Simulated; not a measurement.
Relaxing Hf2Be

Method: DFT PBE, scalar-relativistic, plane waves, PAW. Cutoff 420 eV, Γ-centred k mesh, Gaussian smearing, no spin polarisation in the final step.

Hf2Be was placed on the sites of a reported Hg2Rh cell (P4/mmm, No. 123), with Be in place of Rh, Hf in place of Hg, at a guessed volume.

```
Hf Be
1.0
     4.11488    0.00000    0.00000
     0.00000    4.11488    0.00000
     0.00000    0.00000    2.71071
Hf Be
2 1
Direct
  0.00000 0.50000 0.50000
  0.50000 0.00000 0.50000
  0.00000 0.00000 0.00000
```

Cell and atoms relax at zero pressure; the relaxation can't lower the symmetry of the start. After a coarse first stage the cell is made exact in the group found at 0.06 Å.

The zero of energy is the elements' standard structures at the same level; no fitted shifts are applied.

Question: Describe the relaxed structure.

Answer: It keeps P4/mmm (No. 123). Conventional cell: a = 4.326 Å, c = 3.057 Å. Around Hf lie 4 Be at 2.65 Å and 6 Hf at 3.06 Å; Be has 8 Hf at 2.65 Å and 2 Be at 3.06 Å.

Space group P4/mmm (No. 123). a = 4.326 Å, b = 4.326 Å, c = 3.057 Å, α = 90.00°, β = 90.00°, γ = 90.00°
```json
{"atom": "Hf", "site": "2e", "symmetry": "mmm.", "x": "0.0000", "y": "0.5000", "z": "0.5000"}
{"atom": "Be", "site": "1a", "symmetry": "4/mmm", "x": "0.0000", "y": "0.0000", "z": "0.0000"}
```

Question: What are its volume, energy, density and gap?

Answer: The volume per atom is 19.07 Å³ and the density is 10.62 g/cm³. The energy over the elements is 0.32 eV/atom. The gap on the 10×10×16 mesh is 0 eV (a metal).

The final run used a 10×10×16 mesh on its 3-atom cell and 0.10 eV smearing. The k mesh leaves about 4 meV/atom of noise in metals. Spin–orbit coupling is left out. Symmetry constrained the relaxation, so the result can be a saddle point. The steps took about 110 core-seconds in all.

Cost: 3 runs of about 1.8 core-minutes in all, on Arm Neoverse V1 (shared hosts).